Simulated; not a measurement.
These are results of DFT PBE, scalar-relativistic, plane waves, PAW, not measurements. All cells share a 420 eV cutoff and Γ-centred k meshes spaced about 0.3 Å⁻¹ or finer (0.25 for metals, 2π included). No spin polarisation. Cell and atoms relax within the symmetry of the start, first on a coarse mesh.

One candidate of a structure search for BiSbS₃ was a cell proposed by chemical analogy (P2_1/m), with a guessed size:

```yaml
crystal:
  lattice:
    - [5.80000, 0.00000, 0.00000]
    - [0.00000, 3.95000, 0.00000]
    - [-0.38389, 0.00000, 10.99330]
  atoms:
    - { symbol: Sb, position: [0.22400, 0.75000, 0.73600] }
    - { symbol: Sb, position: [0.77600, 0.25000, 0.26400] }
    - { symbol: Bi, position: [0.22400, 0.75000, 0.08800] }
    - { symbol: Bi, position: [0.77600, 0.25000, 0.91200] }
    - { symbol: S, position: [0.77600, 0.75000, 0.73600] }
    - { symbol: S, position: [0.22400, 0.25000, 0.56400] }
    - { symbol: S, position: [0.22400, 0.25000, 0.26400] }
    - { symbol: S, position: [0.77600, 0.75000, 0.43600] }
    - { symbol: S, position: [0.77600, 0.75000, 0.08800] }
    - { symbol: S, position: [0.22400, 0.25000, 0.91200] }
```

Question: Where does the relaxation end?

Answer: It goes from P2_1/m at 25.2 Å³/atom to P2_1/m at 29.3 Å³/atom. Conventional cell: a = 5.741 Å, b = 3.877 Å, c = 13.196 Å, β = 93.3°. Around Sb lie 3 S at 2.51–2.57 Å; around Bi lie 6 S at 2.71–3.05 Å; S on its first site is surrounded by 1 Sb at 2.57 Å and 2 Bi at 2.77 Å; S on its second site has 2 Sb at 2.51 Å; 1 more site not described.

```yaml
crystal:
  lattice:
    - [5.74131, 0.00000, 0.00000]
    - [0.00000, 3.87733, 0.00000]
    - [-0.76174, 0.00000, 13.17420]
  atoms:
    - { symbol: Sb, position: [0.24437, 0.25000, 0.29274] }
    - { symbol: Sb, position: [0.75563, 0.75000, 0.70726] }
    - { symbol: Bi, position: [0.22050, 0.25000, 0.91005] }
    - { symbol: Bi, position: [0.77950, 0.75000, 0.08994] }
    - { symbol: S, position: [0.80661, 0.25000, 0.24036] }
    - { symbol: S, position: [0.22090, 0.75000, 0.41312] }
    - { symbol: S, position: [0.19339, 0.75000, 0.75964] }
    - { symbol: S, position: [0.77910, 0.25000, 0.58688] }
    - { symbol: S, position: [0.75200, 0.25000, 0.92590] }
    - { symbol: S, position: [0.24800, 0.75000, 0.07410] }
```

Question: Compare it with the best structure found for BiSbS₃ at this level.

Answer: It lies 37 meV/atom above the lowest cell, which is no proven ground state. Space group C2/m (No. 12), monoclinic, a = 14.932 Å, b = 3.943 Å, c = 10.789 Å, β = 96.7°. Around Sb lie 1 S at 2.47 Å, 2 S at 2.66 Å and 2 S at 2.97 Å; Bi has 3 S at 2.66–2.78 Å, 1 S at 2.97 Å and 2 S at 3.14 Å; S on its first site has 2 Bi at 2.66 Å and 1 Bi at 2.97 Å; S on its second site is surrounded by 1 Sb at 2.47 Å, 2 Sb at 2.97 Å and 2 Bi at 3.14 Å; 1 more site not described. Counting S atoms around Bi and Sb (those within 1.25 times the shortest such distance or 1.15 times the sum of covalent radii; a plus sign parts nearer from farther groups), the guess's end has Bi 6, Sb 3 and the lowest cell has Bi 6, Sb 3+2. The lowest cell has 31.5 Å³/atom and a gap of 1.16 eV on its mesh, against a gap of 0.52 eV for the guess's end.

No dispersion correction is applied, so the spacing and binding between layers, chains or molecules are poorly described (P2_1/m, C2/m), and this can change margins and order among such cells. Spin–orbit coupling, which can matter for Bi and Sb, is left out. Kohn–Sham gaps at this level usually fall short of measured ones. The missing spin–orbit coupling can work the other way here. The guess's end is held by its symmetry and can be a saddle point. Some types were kept out of the candidates beforehand, so the set may lack a known form.

Timing: 3 of the runs behind this (PBE cell relaxation; inputs of 10 atoms) took 54 s to 4.8 min of wall time each, on 1 to 4 threads of AMD EPYC 7R43 (Zen 3). Launch command of the longest: `dft run input.yaml --threads 4 --pin off --max-ram 10240MiB --backend cpu --events-out ev --progress --plain --runs-dir out`. The hosts were shared, and the program was a development build.
